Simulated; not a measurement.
## Convergence notes, G0W0 on SnS (rocksalt)

SnS in the rocksalt structure, relaxed with r2SCAN; one-shot G0W0 without spin-orbit coupling. No spin polarisation and no zero-point or thermal motion; the cell was built from a prototype and may be hypothetical.

```
CELL_PARAMETERS angstrom
0.00000 2.90357 2.90357
2.90357 0.00000 2.90357
2.90357 2.90357 0.00000
ATOMIC_POSITIONS crystal
Sn 0.00000 0.00000 0.00000
S 0.50000 0.50000 0.50000
```

Gaps are read over the mesh points alone. G0W0 here is at a finite number of bands, screening cutoff and k mesh, not at the basis limit.

| start | potentials | frequency model | mesh | empty bands | screening cutoff (eV) | Kohn-Sham gap (eV) | G0W0 gap (eV) | rough cost |
| --- | --- | --- | --- | --- | --- | --- | --- | --- |
| PBE | PAW | contour deformation | 4×4×4 | 184 | 140 | 0.59 | 0.67 | 27 core-seconds |
| PBE | PAW | contour deformation | 4×4×4 | 338 | 210 | 0.59 | 0.59 | 90 core-seconds |
| PBE | PAW | Godby-Needs pole | 4×4×4 | 184 | 140 | 0.59 | 0.81 | 40 core-seconds |
| HSE06 | PAW | contour deformation | 4×4×4 | 184 | 140 | 0.51 | 0.59 | 120 core-seconds |
| LDA | PAW | contour deformation | 4×4×4 | 184 | 140 | 0.63 | 0.66 | 24 core-seconds |
| r2SCAN | PAW | contour deformation | 4×4×4 | 184 | 140 | 0.50 | 0.60 | 25 core-seconds |

Over the mesh points the PBE gap of 0.59 eV becomes a quasiparticle gap of 0.59 eV (direct at L), a change of 0.00 eV. Renormalisation factors Z lie between 0.61 and 0.73.

Raising bands and cutoff together moves the gap by -0.08 eV (140 to 210 eV); the last step is still large, so the basis limit isn't reached. The Godby-Needs plasmon pole differs from contour deformation by +0.14 eV. Starting from HSE06 (0.51 eV against PBE's 0.59 eV) gives 0.59 eV, -0.08 eV from G0W0@PBE at the same screening cutoff. Starting from LDA (0.63 eV against PBE's 0.59 eV) gives 0.66 eV, -0.01 eV from G0W0@PBE at the same screening cutoff. Starting from r2SCAN (0.50 eV against PBE's 0.59 eV) gives 0.60 eV, -0.07 eV from G0W0@PBE at the same screening cutoff. On these meshes the dielectric constant comes out too large, which adds an error that these runs don't bound. r2SCAN runs take a wave cutoff of 500 eV.
